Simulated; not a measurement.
**Trial structures of InWSe3: starts and ends**

Theory: DFT PBE, scalar-relativistic, plane waves, PAW. Settings: cutoff 420 eV, Γ-centred meshes spaced at most about 0.3 Å⁻¹, and about 0.25 Å⁻¹ or finer for metals (2π included), Gaussian smearing. Collinear spin in cells that started with moments and kept them past the coarse steps, no spin elsewhere.

Each guess was relaxed in cell and atoms at zero pressure, within the symmetry of its start. Temperature and zero-point effects are left out. Coordination counts Se atoms around In and W (those within 1.25 times the shortest such distance or 1.15 times the sum of covalent radii; the shortest distance is added where it exceeds 1.18 times the sum of covalent radii).

| guess | made from | start group | V start (Å³/atom) | end group | V end (Å³/atom) | coordination at the end | gap on mesh (eV) | largest moment (μB) | E over the lowest end (meV/atom) |
| --- | --- | --- | --- | --- | --- | --- | --- | --- | --- |
| 1 | CsCoCl3 type | P6_3/mmc | 23.2 | P6_3/mmc (hexagonal perovskite (2H)) | 25.5 | In 12 from 3.5 Å, W 6 | 0 | - | 0 |
| 2 | KNO3 type | R32 | 29.9 | R32 | 35.0 | In 6 from 3.1 Å, W 3 | 0 | - | 420 |
| 3 | random cell | R-3m | 31.0 | R-3m | 31.5 | In 6 from 3.3 Å, W 6 | 0 | 2.5 | 1025 |
| 4 | Mn3SnH type | Pm-3m | 22.0 | ? | ? | ? | ? | ? | ? |

Guess 4 as it starts:

```cif
data_structure
_symmetry_space_group_name_H-M 'Pm-3m'
_symmetry_Int_Tables_number 221
_cell_length_a 4.7891
_cell_length_b 4.7891
_cell_length_c 4.7891
_cell_angle_alpha 90.000
_cell_angle_beta 90.000
_cell_angle_gamma 90.000
_cell_volume 109.84
loop_
_atom_site_label
_atom_site_type_symbol
_atom_site_symmetry_multiplicity
_atom_site_Wyckoff_symbol
_atom_site_fract_x
_atom_site_fract_y
_atom_site_fract_z
_atom_site_occupancy
In1 In 1 b 0.50000 0.50000 0.50000 1
W1 W 1 a 0.00000 0.00000 0.00000 1
Se1 Se 3 d 0.50000 0.00000 0.00000 1
```

Task: Predict the end of this guess and its energy over the lowest end.

Result: It ends in the cubic perovskite type, space group Pm-3m (No. 221), with a = 5.009 Å, 25.1 Å³/atom and no gap; its coordination is In 12 from 3.5 Å, W 6, without spin. It lies 221 meV/atom over the lowest end, above guess 1 and below guess 2. Counting Se atoms around In and W, this end and the lowest (guess 1) both have In 12 from 3.5 Å, W 6.

```cif
data_structure
_symmetry_space_group_name_H-M 'Pm-3m'
_symmetry_Int_Tables_number 221
_cell_length_a 5.0089
_cell_length_b 5.0089
_cell_length_c 5.0089
_cell_angle_alpha 90.000
_cell_angle_beta 90.000
_cell_angle_gamma 90.000
_cell_volume 125.67
loop_
_atom_site_label
_atom_site_type_symbol
_atom_site_symmetry_multiplicity
_atom_site_Wyckoff_symbol
_atom_site_fract_x
_atom_site_fract_y
_atom_site_fract_z
_atom_site_occupancy
In1 In 1 b 0.50000 0.50000 0.50000 1
W1 W 1 a 0.00000 0.00000 0.00000 1
Se1 Se 3 d 0.50000 0.00000 0.00000 1
```

Energies over the elements count from the elements' standard structures at the same level, with no fitted energy shifts.

Task: Is the lowest end bound against the elements?

Result: Yes: its formation energy is −0.19 eV/atom. A negative formation energy is needed for stability but isn't enough: competing phases decide.

Spin–orbit coupling, which can matter for W, is left out. In Pm-3m, R32 an odd number of electrons in the primitive cell allows no gap without spin; a larger cell or a magnetic state could open one. A magnetic state wasn't ruled out in cells without spin, among them Pm-3m, R32. The reference form of Se is held partly by dispersion forces, which this level lacks. The magnetic state reached may not be the lowest. Cells relaxed within their symmetry can be saddle points. A lower structure may well exist outside this small set. Some structure types and database cells were kept out of the candidates from the start, so a known form may be missing.

Cost: 4 of the runs behind this (PBE cell relaxation; inputs of 5 to 10 atoms) took 53 s to 12 min of wall time each, on one thread of Arm Neoverse V2. Launch command: `dft run input.yaml --threads 1 --pin off --max-ram 2560MiB --backend cpu --events-out ev --progress --plain --runs-dir out`. The hosts were shared with other jobs. The program was a development build.
